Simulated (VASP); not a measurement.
The system is BBr2.

```
B Br
1.0
    -2.34145    2.34145    2.95941
     2.34145   -2.34145    2.95941
     2.34145    2.34145   -2.95941
B Br
1 2
Direct
  0.00000 0.00000 0.00000
  0.75000 0.25000 0.50000
  0.25000 0.75000 0.50000
```

The cell was built by a generator and needn't be a form met in nature.

| Quantity | Value |
| --- | --- |
| Program | VASP 6.6.1 |
| Task | relaxation of cell and atoms |
| Functional | PBE |
| Potentials or basis | VASP PAW PBE potentials, release 64 (B, Br) |
| Cutoff | 600 eV |
| k mesh | 8 × 8 × 8 |
| Occupations | gaussian, width 0.05 eV |
| Spin | no spin polarisation |

At the start: pressure 3.5 GPa; volume 21.63 Å³/atom.

**Question.** Where does the relaxation end?

**Answer.** Over 10 steps the energy falls by 82.2 meV/atom and the volume is 25.49 Å³/atom (+17.8 %); space group I4/mmm (No. 139, to 0.05 Å).

Step by step:
```
step  energy change (eV)  largest force (eV/Å)  pressure (GPa)  volume (Å³)
   1              0.0000                0.0000            3.47        64.90
   2             -0.0900                0.0000            1.15        69.39
   3             -0.1344                0.0000           -0.92        75.30
   4             -0.2239                0.0000           -0.62        76.75
   5             -0.2447                0.0000           -0.45        77.45
   6             -0.2452                0.0000           -0.40        77.58
   7             -0.2452                0.0000           -0.42        77.54
   8             -0.2466                0.0000           -0.03        76.46
   9             -0.2466                0.0000           -0.04        76.45
  10             -0.2466                0.0000           -0.01        76.46
```

Final structure:
```yaml
crystal:
  lattice:
    - [-2.60136, 2.60136, 2.82488]
    - [2.60136, -2.60136, 2.82488]
    - [2.60136, 2.60136, -2.82488]
  atoms:
    - { symbol: B, position: [0.00000, 0.00000, 0.00000] }
    - { symbol: Br, position: [0.75000, 0.25000, 0.50000] }
    - { symbol: Br, position: [0.25000, 0.75000, 0.50000] }
```

Caveat: the volume moved by over 15 % at a fixed basis, so the end points are rough; an odd number of electrons without spin polarisation forces a metal; a magnetic or distorted state may lie lower.

Cost: the PBE cell relaxation behind this (3 atoms in its input) took 2.4 min (wall time) on one MPI rank of Intel Xeon 6975P-C (Granite Rapids). Launch command: `mpirun -np 1 vasp_std > vasp.out`. The host was shared, so the time is rough.
